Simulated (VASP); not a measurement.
## Be2B in VASP: the effect of target pressure

Be2B:

```
Be B
1.0
     3.58506    0.00000    0.00000
     0.00000    3.58506    0.00000
     0.00000    0.00000    2.63795
Be B
2 1
Direct
  0.00000 0.50000 0.50000
  0.50000 0.00000 0.50000
  0.50000 0.50000 0.50000
```

The cell was built by a generator and needn't be a form met in nature.

Alike in all runs:

| Property | Result |
| --- | --- |
| Program | VASP 6.6.1 |
| Task | relaxation of cell and atoms |
| Functional | PBE |
| Potentials or basis | VASP PAW PBE potentials, release 64 (Be, B) |
| Cutoff | 600 eV |
| k mesh | 8 × 8 × 10 |
| Occupations | fermi-dirac, width 0.05 eV |
| Spin | no spin polarisation |

Each run relaxes the cell or the atoms first.

```csv
target pressure,target pressure,relaxed volume (Å³/atom)
0 GPa,-,11.42
2 GPa,2 GPa,?
5 GPa,5 GPa,10.53
10 GPa,10 GPa,9.93
20 GPa,20 GPa,8.85
30 GPa,30 GPa,8.28
```

Task: What does the run with target pressure 2 GPa give?

Result: Relaxed volume 11.04 Å³/atom.

Worked out: A parabola through the other rows of the relaxed volume, of slope -0.165 Å³/atom per GPa there, gives 11.06 Å³/atom, against the run's 11.04.

Caveats: the cell is relaxed towards a set pressure, so the enthalpy falls and the energy may rise (some runs); the volume moved by over 15 % at a fixed basis, so the end points are rough (some runs).

Timing: 6 timed runs behind this (PBE cell relaxation; inputs of 3 atoms) took 44 s to 2.1 min of wall time each (median 74 s), on one MPI rank of AMD EPYC 7R43 (Zen 3). Launch command: `mpirun -np 1 vasp_std > vasp.out`. The hosts were shared with other jobs, which can slow a run.
